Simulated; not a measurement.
A run on TaRu: DFT, PBE, norm-conserving pseudopotentials, the program's default files, scalar-relativistic.

Command: `dft run input.yaml --threads 1 --pin off --max-ram 2048MiB --backend cpu --events-out ev --progress --plain --runs-dir out`

```yaml
crystal:
  lattice:
    - [3.0562505873, 0.0, 0.0]
    - [0.0, 3.0562505873, 0.0]
    - [0.0, 0.0, 3.4239266128]
  atoms:
    - { symbol: Ta, position: [0.5, 0.5, 0.5] }
    - { symbol: Ru, position: [0.0, 0.0, 0.0] }
kpoints:
  mp_grid: { grid: [13, 13, 12] }
scf:
  occupations: { method: fermi_dirac, width: 0.05 }
hamiltonian:
  xc: pbe
  pseudopotentials: { kind: nc }
output:
  forces: true
  stress: true
  eigenvalues: true
  efg: { contact_densities: true }
```

Question: How does the run end?

Answer: It is refused before any iteration. The log ends:
```
Error: output.efg without hamiltonian.pseudopotentials.kind: paw|paw_fr|all_electron or hamiltonian.pseudopotentials.kind: all_electron — the all-electron EFG reconstruction needs the PAW one-centre densities; drop the efg request, or set kind: paw (paw_fr under spin-orbit coupling) (under a functional that reads the kinetic-energy density, kind: paw is refused in some combinations and carries risks of its own in the rest: see hamiltonian.xc for the refusals and hamiltonian.pseudopotentials.kind for the risks, both in the input reference; kind: paw is refused beside gw.static_remainder)
```

Cost: the run behind this (2 atoms in its input) lasted 0.02 s of wall time on one thread of Arm Neoverse V2. The host was shared with other jobs. The program was a development build.
